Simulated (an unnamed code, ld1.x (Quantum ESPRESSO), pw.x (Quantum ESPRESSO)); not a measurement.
## Equation-of-state test of one ultrasoft potential (lithium (Li))

* Element: lithium (Li)
* Generator: ld1.x (Quantum ESPRESSO) 7.5
* Type: ultrasoft
* Functional: PBE
* Relativity: scalar-relativistic
* Frozen core: none
* Valence charge: 3
* Reference configuration: 1s2 2s0.5 2p0 (charge +0.5)
* Partial waves: 1s (bound): rcut 0.95, rcutus 1.30 bohr; 2s (bound): rcut 0.95, rcutus 1.30 bohr; 2p (bound, empty): rcut 3.60, rcutus 4.45 bohr; 2p channel at 3.2 Ry: rcut 3.60, rcutus 4.45 bohr
* Local potential: all-electron potential smoothed inside 4.25 bohr (lloc = -2)
* Core correction: none
* Augmentation charge: PSQ, inside the norm-conserving radii

Atomic tests: cutoffs needed: 40 Ry and 55 Ry (the cutoffs (Ry, on a coarse ladder) from which the occupation-weighted sum of valence levels, in a spherical-Bessel basis at the reference potential, stays within 10 and 1 mRy of its value at 400 Ry); ghost test: no extra level below or beside the all-electron valence levels (s, p, d, f tested) (spherical-Bessel basis up to 400 Ry, 20 bohr box); configuration tests: 4 of 4 tests not solved or not reliable.

Crystal test: bcc Li in pw.x 7.5, no spin, 13³ k-points, Fermi–Dirac smearing 0.01 Ry, cutoffs 70/560 Ry. The lattice is a test structure that the element need not adopt, and mesh and smearing are coarse.

pw.x input:

```
&control
  calculation='scf', prefix='x', pseudo_dir='./', outdir='./tmp', tstress=.true., disk_io='none'
/
&system
  ibrav=0, nat=1, ntyp=1, ecutwfc=70, ecutrho=560, nbnd=8,
  occupations='smearing', smearing='fd', degauss=0.01
/
&electrons
  conv_thr=1e-09, mixing_beta=0.4, electron_maxstep=70
/
ATOMIC_SPECIES
Li 1.0 Li.UPF
CELL_PARAMETERS angstrom
  -1.72048458 1.72048458 1.72048458
  1.72048458 -1.72048458 1.72048458
  1.72048458 1.72048458 -1.72048458
ATOMIC_POSITIONS crystal
Li 0.0000 0.0000 0.0000
K_POINTS automatic
13 13 13 0 0 0
```

```bash
pw.x < Li.scf.in > Li.scf.out
```

Q: How does the run end?

A: Failed: no self-consistency to 1e-9 Ry within 70 iterations. The largest radius (4.45 bohr) exceeds half the bond length (2.82 bohr), so the spheres overlap, which is one possible source of error among others. Atomic configuration tests: 4 of 4 tests not solved or not reliable. The log shows:

```
     scf convergence threshold =      1.0E-09
     Exchange-correlation= PBE
     number of k points=    84  Fermi-Dirac smearing, width (Ry)=  0.0100
     iteration #  1     ecut=    70.00 Ry     beta= 0.40
     negative rho (up, down):  1.773E+01 0.000E+00
     total energy              =     819.63388333 Ry
     estimated scf accuracy    <    1325.38793537 Ry
     iteration #  2     ecut=    70.00 Ry     beta= 0.40
     negative rho (up, down):  1.189E+01 0.000E+00
     total energy              =    -122.59261503 Ry
     estimated scf accuracy    <     230.55576556 Ry
     iteration #  3     ecut=    70.00 Ry     beta= 0.40
     negative rho (up, down):  8.352E+00 0.000E+00
     total energy              =     -73.25157346 Ry
     estimated scf accuracy    <     114.32239183 Ry
     iteration #  4     ecut=    70.00 Ry     beta= 0.40
     negative rho (up, down):  7.776E+00 0.000E+00
     total energy              =     -67.12841391 Ry
     estimated scf accuracy    <      62.78648083 Ry
     [... 62 iterations left out ...]
     iteration # 67     ecut=    70.00 Ry     beta= 0.40
     negative rho (up, down):  4.949E-01 0.000E+00
     total energy              =       0.19376847 Ry
     estimated scf accuracy    <     135.38552375 Ry
     iteration # 68     ecut=    70.00 Ry     beta= 0.40
     negative rho (up, down):  4.750E-01 0.000E+00
     total energy              =     -15.55686020 Ry
     estimated scf accuracy    <       1.22702535 Ry
     iteration # 69     ecut=    70.00 Ry     beta= 0.40
     negative rho (up, down):  4.181E-01 0.000E+00
     total energy              =     -15.42999412 Ry
     estimated scf accuracy    <       1.18922492 Ry
     iteration # 70     ecut=    70.00 Ry     beta= 0.40
     negative rho (up, down):  4.582E-01 0.000E+00
     total energy              =     -15.52003577 Ry
     estimated scf accuracy    <       1.05395133 Ry
     convergence NOT achieved after  70 iterations: stopping
     Message from routine punch:
     Nothing written, as per user request (disk_io='none')
```
